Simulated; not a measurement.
Structure: Li3ClO built on the antiperovskite prototype, at its r2SCAN minimum. It is cubic, Pm-3m (No. 221); conventional cell a = 3.849 Å, 11.40 Å³ an atom. Cl has 12 Li at 2.72 Å; O has 6 Li at 1.92 Å; Li has 2 O at 1.92 Å and 4 Cl at 2.72 Å.

The questions ask for values computed with an electronic-structure code on this geometry. The cell comes from a prototype generator: it can be a known phase or a hypothetical one. Spin polarisation is off.

Given (6×6×6 mesh): With r2SCAN the gap is 5.61 eV and direct, at M.

**Question.** What does PBE give for the gap (6×6×6 mesh)?

**Answer.** PBE gives a direct gap of 4.89 eV at M. The gap differs by -0.72 eV from r2SCAN's.

**Question.** How does the gap change from r2SCAN to r2SCANh (4×4×4)?

**Answer.** The r2SCANh gap is direct at M: 6.41 eV. The gap differs by +0.80 eV from r2SCAN's.

**Question.** How does the gap change from r2SCAN to DDH-PBE0 (4×4×4)?

**Answer.** With DDH-PBE0 the gap is 7.77 eV and direct, at M. The share of exact exchange is 0.315. The gap differs by +2.16 eV from r2SCAN's.

**Question.** Roughly how does the cost of the LDA run (6×6×6) compare with r2SCAN's (6×6×6)?

**Answer.** About 0.4 times as much (1.7 core-seconds against 5 core-seconds, on 4 threads of Intel(R) Xeon(R) Platinum 8259CL CPU @ 2.50GHz (Skylake/Cascade Lake), on a shared host).

**Question.** How strongly does the crystal screen a field with clamped ions (r2SCAN)?

**Answer.** The clamped-ion dielectric constant comes out as 2.98 in all directions. Born charges, averaged over directions: Cl -1.26, O -2.02, Li +1.09 e.

**Question.** Relaxed again with PBEsol, is the cell stable at the zone centre, and where do its optical modes lie?

**Answer.** The zone-centre optical frequencies run from 151 to 557 cm⁻¹, none imaginary (the rest of the zone wasn't tested). With the long-range field the highest mode reaches 650 cm⁻¹.

**Question.** How do the levels compare, in gap and in cost?

**Answer.** r2SCAN covers 47 % of the step from PBE to HSE06, while HSE06 needs about 11 times r2SCAN's cost (on a coarser mesh). Among these functionals the gap stays direct.

The meshes of the hybrids are coarse, so their gaps aren't converged to the digits shown.
